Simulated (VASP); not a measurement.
# SiH₂S: constrained RPA: how the levels kept from screening move one pair's Coulomb integrals

SiH₂S, molecule in box, 4 atoms in the cell. PBE, constrained RPA for the effective Coulomb interaction; PAW potentials Si_GW, S_GW, H_GW (PBE set).

Room added around the molecule (Å): 8; Target states: HOMO and LUMO; Empty bands asked for: 309; Cutoff of the response function (eV): 80.

## Input

INCAR.step1:
```
SYSTEM = SiH2S
ENCUT = 420
PREC = Accurate
ISMEAR = -1
SIGMA = 0.02
LASPH = .True.
EDIFF = 1E-7
GGA = PE
ALGO = Normal
NELM = 150
LWAVE = .True.
LCHARG = .False.
```

INCAR.step2, as INCAR.step1 but for:
```
- NELM = 150
+ NELM = 40
+ NELMIN = 12
+ NBANDS = 315
+ LOPTICS = .True.
```

INCAR.step3:
```
SYSTEM = SiH2S
ENCUT = 420
PREC = Accurate
ISMEAR = -1
SIGMA = 0.02
LASPH = .True.
GGA = PE
ALGO = CRPA
NBANDS = 316
ENCUTGW = 80
PRECFOCK = Fast
LOCALIZED_BASIS = BLOCH
LWAVE = .False.
LCHARG = .False.
NTARGET_STATES = 6 7
```

INCAR.step4, as INCAR.step3 but for:
```
+ NCRPA_BANDS = 6 7
```

INCAR.step5 to INCAR.step6 change the same tag again: NCRPA_BANDS = 5 6 7 8, 4 5 6 7 8 9.

KPOINTS:
```
k-points
0
Gamma
  1 1 1
```

POSCAR:
```
SiH2S
1.0
    9.9100000000      0.0000000000      0.0000000000
    0.0000000000     10.4400000000      0.0000000000
    0.0000000000      0.0000000000      9.9400000000
Si S H
1 1 2
Direct
    0.4670333000      0.3944444500      0.5149396400
    0.5127749700      0.5891954000      0.4779476900
    0.5962260400      0.3832950200      0.5974647900
    0.4037739600      0.6167049800      0.4025352100
```

Commands (each step's output is kept before the next begins):
```
cat potpaw_PBE.64/Si_GW/POTCAR potpaw_PBE.64/S_GW/POTCAR potpaw_PBE.64/H_GW/POTCAR > POTCAR
cp INCAR.step1 INCAR
mpirun -np 4 vasp_std > vasp.out
cp INCAR.step2 INCAR
mpirun -np 4 vasp_std > vasp.out
cp INCAR.step3 INCAR
mpirun -np 4 vasp_std > vasp.out
rm WFULL*.tmp
cp INCAR.step4 INCAR
mpirun -np 4 vasp_std > vasp.out
rm WFULL*.tmp
cp INCAR.step5 INCAR
mpirun -np 4 vasp_std > vasp.out
rm WFULL*.tmp
cp INCAR.step6 INCAR
mpirun -np 4 vasp_std > vasp.out
```

## Result

- Smallest screened Coulomb mean in the table (eV): 6.87
- Largest (eV): 7.08

The same integrals with different levels kept from screening:

| Transitions left out of the screening | Number of target states | Screened Coulomb mean (eV) | Screened exchange between states (eV) | Bare exchange between states (eV) |
|---|---|---|---|---|
| nothing | 2 | 6.87 | 0.28 | 0.79 |
| HOMO and LUMO (bands 6 to 7) | 2 | 6.87 | 0.48 | 0.79 |
| HOMO-1 to LUMO+1 (bands 5 to 8) | 2 | 6.99 | 0.48 | 0.79 |
| HOMO-2 to LUMO+2 (bands 4 to 9) | 2 | 7.08 | 0.48 | 0.79 |

Target levels:

| Band | Energy (eV) | Occupation |
|---|---|---|
| 6 | -5.44 | 1.00 |
| 7 | -2.91 | 0.00 |

VASP 6.6.1 took 173 s on 4 cores (Intel Xeon Platinum 8259CL @ 2.50GHz (Skylake/Cascade Lake)), a shared host.
